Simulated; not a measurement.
# O started on a Zn site in wurtzite ZnO, 96 atoms, charge 0

Theory: DFT, PBEsol, PAW, plane waves.

Command:

```sh
dft run in.yaml --threads 8 --pin off --max-ram 118750MiB --runs-dir r --events-out ev --progress --plain --backend cuda --devices 0, --max-vram 170GiB
```

The input less its lattice and atoms:

```yaml
crystal:
  symmetry: { detect: false }
kpoints:
  mp_grid: { grid: [1, 1, 1], shift: [0.25, 0.25, 0.25] }
hamiltonian:
  xc: pbesol
scf:
  occupations: { method: fermi_dirac, width: 0.01 }
relax:
  f_tol: 0.03
  max_steps: 80
  escape_saddle: false
  adjacent_minimum: "off"
output:
  forces: true
  eigenvalues: true
  populations: true
```

Start:

```xyz
96
Lattice="9.6898 0.0000 0.0000 0.0000 11.1888 0.0000 0.0000 0.0000 10.4290" Properties=species:S:1:pos:R:3 pbc="T T T"
Zn    1.5915    0.9383    2.5907
Zn    1.6095    0.9373    7.8069
Zn    9.6873    3.7356    2.5960
Zn    0.0326    3.7193    7.8349
Zn    4.8289    0.9402    2.5787
Zn    4.8403    0.9641    7.8253
Zn    3.2438    3.7591    2.5734
Zn    3.2321    3.7148    7.8251
Zn    1.6477    6.4889    2.5774
Zn    1.6123    6.5422    7.8245
Zn    0.0183    9.2959    2.5835
Zn    9.6710    9.3147    7.8291
Zn    8.0848    0.9323    2.5715
Zn    8.0811    0.9317    7.8231
Zn    6.4636    3.7202    2.5662
Zn    6.4490    3.7361    7.8198
Zn    4.8395    6.4895    2.5761
Zn    4.8162    6.5426    7.8100
Zn    3.2108    9.3345    2.6315
Zn    3.2247    9.3397    7.7807
Zn    8.0684    6.5320    2.6157
Zn    8.0793    6.5487    7.8100
Zn    6.4619    9.3087    2.5980
Zn    6.4355    9.3249    7.8177
Zn    0.0202    1.8996    5.1815
Zn    0.0095    1.8460    0.0018
Zn    3.2261    1.8703    5.1954
Zn    3.2170    1.8710    0.0418
Zn    1.5882    4.6584    5.2064
Zn    1.6251    4.6697   10.4202
Zn    0.0195    7.4485    5.1792
Zn    0.0057    7.4664    0.0429
Zn    6.4737    1.8771    5.2181
Zn    6.4519    1.8290    0.0167
Zn    4.8540    4.6786    0.0194
Zn    3.2338    7.4600    5.2001
Zn    3.2247    7.4426    0.0148
Zn    1.6192   10.2922    5.1988
Zn    1.6336   10.2704    0.0147
Zn    8.0575    4.6616    5.2161
Zn    8.0867    4.6842   10.4097
Zn    6.4368    7.4852    5.2092
Zn    6.4359    7.4301   10.3857
Zn    4.8307   10.2543    5.2187
Zn    4.8464   10.2699    0.0047
Zn    8.0779   10.2660    5.1983
Zn    8.0814   10.2706   10.4064
O     0.0256    1.8772    1.9705
O     0.0008    1.8447    7.1982
O     3.1963    1.8515    2.0127
O     3.2141    1.8833    7.1846
O     1.6308    4.6901    1.9289
O     1.6170    4.6494    7.1981
O     0.0176    7.4502    1.9848
O     0.0062    7.4607    7.1886
O     6.4527    1.8707    1.9490
O     6.4254    1.8639    7.1838
O     4.8799    4.6719    1.9870
O     4.8451    4.6905    7.2206
O     3.2381    7.4274    1.9782
O     3.2515    7.4548    7.2064
O     1.5884   10.2692    1.9664
O     1.6171   10.2543    7.1991
O     8.0703    4.6656    1.9607
O     8.0616    4.6508    7.1863
O     6.4802    7.4594    1.9673
O     6.4415    7.4828    7.1733
O     4.8418   10.2779    1.9926
O     4.8592   10.2421    7.1768
O     8.1056   10.2569    1.9683
O     8.0502   10.2627    7.1799
O     1.6282    0.9521    4.5966
O     1.6568    0.9367    9.7793
O     9.6565    3.7277    4.5543
O     0.0009    3.7414    9.7598
O     4.8559    0.9632    4.5678
O     4.8491    0.9415    9.7902
O     3.2177    3.7150    4.5921
O     3.2318    3.7108    9.7630
O     1.6181    6.5287    4.5387
O     1.6481    6.5248    9.7970
O     0.0091    9.3038    4.5749
O     9.6890    9.2917    9.7821
O     8.0644    0.9207    4.5899
O     8.0727    0.9306    9.7900
O     6.4830    3.7312    4.5680
O     6.4318    3.6957    9.8203
O     4.8458    6.5526    4.5226
O     4.8574    6.5295    9.7664
O     3.2435    9.3089    4.5709
O     3.2738    9.3236    9.7976
O     8.0635    6.5295    4.5553
O     8.0358    6.4971    9.7744
O     6.4150    9.3541    4.5805
O     6.4819    9.3027    9.7845
O     4.8040    4.6743    5.1809
```

Steps:

```tsv
step	energy less the first (eV)	largest force component (eV/Å)
start	0.000	0.902
1	-0.544	1.901
2	-1.207	1.605
3	-1.685	0.826
4	-1.970	0.800
5	-2.042	0.752
6	-2.166	0.379
7	-2.229	0.443
8	-2.280	0.329
9	-2.309	0.216
10	-2.340	0.201
11	-2.363	0.066
12	-2.373	0.094
13	-2.379	0.083
14	-2.384	0.036
15	-2.386	0.022
```

End:

```xyz
96
Lattice="9.6898 0.0000 0.0000 0.0000 11.1888 0.0000 0.0000 0.0000 10.4290" Properties=species:S:1:pos:R:3 pbc="T T T"
Zn    1.6155    0.9550    2.5982
Zn    1.6018    0.9354    7.8512
Zn    0.0214    3.7327    2.6195
Zn    0.0150    3.7225    7.8191
Zn    4.8764    0.9343    2.5913
Zn    4.8690    0.9395    7.8462
Zn    3.3406    3.8010    2.4209
Zn    3.2303    3.7317    7.8497
Zn    1.5895    6.5370    2.6067
Zn    1.5932    6.5344    7.8393
Zn    9.6801    9.3302    2.6019
Zn    9.6811    9.3212    7.8287
Zn    8.0771    0.9363    2.6243
Zn    8.0864    0.9055    7.8093
Zn    6.4993    3.7246    2.5731
Zn    6.5158    3.7021    7.7755
Zn    4.8304    6.4704    2.4102
Zn    4.8099    6.5341    7.8361
Zn    3.2224    9.3333    2.6045
Zn    3.2148    9.3410    7.8325
Zn    8.0751    6.5124    2.5974
Zn    8.0386    6.5119    7.8050
Zn    6.4548    9.3220    2.6030
Zn    6.4411    9.3011    7.8168
Zn    9.6677    1.8700    5.2100
Zn    9.6846    1.8739    0.0008
Zn    3.2744    1.6353    5.2944
Zn    3.2353    1.8482    0.0332
Zn    1.6001    4.7670    5.2585
Zn    1.6118    4.6693    0.0133
Zn    9.5963    7.4760    5.2295
Zn    9.6669    7.4576   10.4246
Zn    6.5053    1.8676    5.2028
Zn    6.4880    1.8392   10.4158
Zn    4.9036    4.6436   10.1596
Zn    3.1033    7.5134    5.2389
Zn    3.1982    7.4804    0.0019
Zn    1.5731   10.2618    5.2116
Zn    1.5973   10.2597    0.0140
Zn    8.1019    4.6189    5.1864
Zn    8.1044    4.6629   10.4168
Zn    6.3917    7.3515    5.1956
Zn    6.4670    7.4693    0.0037
Zn    4.8553   10.2244    5.2258
Zn    4.8429   10.2463    0.0003
Zn    8.0311   10.1971    5.2169
Zn    8.0724   10.2515    0.0044
O     0.0026    1.8686    1.9774
O     0.0058    1.8579    7.1850
O     3.2489    1.8907    2.0335
O     3.2296    1.8702    7.1897
O     1.6451    4.6748    1.9946
O     1.6355    4.6704    7.1985
O     9.6760    7.4729    1.9677
O     9.6661    7.4578    7.1978
O     6.4753    1.8259    1.9439
O     6.4744    1.8277    7.1751
O     4.9524    4.6495    1.7907
O     4.8754    4.6485    7.7279
O     3.2062    7.4717    1.9837
O     3.2057    7.4761    7.1851
O     1.6095   10.2731    1.9906
O     1.6011   10.2681    7.1839
O     8.1404    4.6791    1.9453
O     8.1178    4.6631    7.1608
O     6.4589    7.4588    1.9907
O     6.4175    7.4429    7.1490
O     4.8382   10.2517    1.9783
O     4.8318   10.2626    7.1930
O     8.0637   10.2512    1.9776
O     8.0579   10.2236    7.1867
O     1.6351    0.9606    4.5814
O     1.6188    0.9298    9.8149
O     0.1276    3.7232    4.5886
O     0.0270    3.7252    9.7837
O     4.8784    0.9101    4.5753
O     4.8415    0.9237    9.8077
O     3.3998    4.2988    4.4425
O     3.1871    3.6909    9.8599
O     1.5265    6.5958    4.5773
O     1.5974    6.5326    9.8036
O     9.6729    9.3234    4.5763
O     9.6884    9.3214    9.7988
O     8.1170    0.8464    4.5895
O     8.1048    0.9056    9.7785
O     6.7518    3.5572    4.4388
O     6.5692    3.6670    9.7880
O     4.6335    6.4327    4.4589
O     4.8290    6.6063    9.8457
O     3.2136    9.3458    4.5849
O     3.2116    9.3444    9.7997
O     8.0238    6.5028    4.5740
O     8.0615    6.5331    9.7762
O     6.4124    9.2269    4.5838
O     6.4587    9.3300    9.7885
O     4.5001    4.9641    4.9832
```

The calculation finished and met its thresholds.

Time: 18 s of wall time on one NVIDIA GB200 with 8 processor threads, on a host shared with other runs; peak host memory 2 GiB.

Task: How much energy did the relaxation gain, and which atom moved most?

Result: 2.39 eV in 15 steps, from a start with small random displacements; atom 78 (O) moved 0.63 Å, the median atom 0.05 Å (drift of the whole cell removed).

The one k point has no symmetry partners, which can distort the end along one axis.
